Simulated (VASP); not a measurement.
A run of VASP 6.6.1:

File POSCAR:

```
MgTe
1.0
    4.2333818744      0.0000000000      0.0000000000
   -2.1166909372      3.6662162472      0.0000000000
    0.0000000000      0.0000000000      6.8988145496
Mg Te
2 2
Direct
    0.0000000000      0.0000000000      0.0000000000
    0.0000000000      0.0000000000      0.5000000000
    0.3333333333      0.6666666667      0.2500000000
    0.6666666667      0.3333333333      0.7500000000
```

File INCAR.step1:

```
PREC     = Accurate       # precision mode
ENCUT    = 520            # plane-wave cutoff, eV
ISMEAR   = 0              # smearing method
SIGMA    = 0.01           # smearing width, eV
LREAL    = False          # projectors in reciprocal space
LASPH    = True           # aspherical terms in the spheres
NELM     = 100            # most SCF steps
NBANDS   = 16             # bands
GGA      = PE             # functional
ALGO     = Normal         # electronic algorithm
EDIFF    = 1E-4           # SCF threshold, eV
LWAVE    = True           # write WAVECAR
LCHARG   = False          # write CHGCAR
```

The input INCAR.step2:

```
PREC     = Accurate       # precision mode
ENCUT    = 520            # plane-wave cutoff, eV
EDIFF    = 1E-6           # SCF threshold, eV
ISMEAR   = 0              # smearing method
SIGMA    = 0.01           # smearing width, eV
LREAL    = False          # projectors in reciprocal space
LASPH    = True           # aspherical terms in the spheres
NELM     = 100            # most SCF steps
ALGO     = Normal         # electronic algorithm
ISIF     = 2              # what is computed and relaxed
LWAVE    = False          # write WAVECAR
LCHARG   = False          # write CHGCAR
METAGGA  = R2SCAN         # meta-GGA
LMIXTAU  = True         
NBANDS   = 16             # bands
ISTART   = 1
```

KPOINTS

```
regular mesh
0
Gamma
  12 12 4
```

Potentials or basis: VASP PAW PBE potentials, release 64 (Mg, Te).

Command:

```bash
$ cat potpaw_PBE.64/Mg/POTCAR potpaw_PBE.64/Te/POTCAR > POTCAR
$ cp INCAR.step1 INCAR
$ mpirun -np 1 vasp_std > vasp.out
$ cp INCAR.step2 INCAR
$ mpirun -np 1 vasp_std > vasp.out
```

Hardware: 1 thread of Intel(R) Xeon(R) 6975P-C (Granite Rapids) (shared host).

Task: How long does it take, and how much memory?

Result: Run time: 2.6 min on 1 thread of Intel(R) Xeon(R) 6975P-C (Granite Rapids) (shared host), peak memory 0.29 GiB. Counts: scf iterations 13, k points 57.
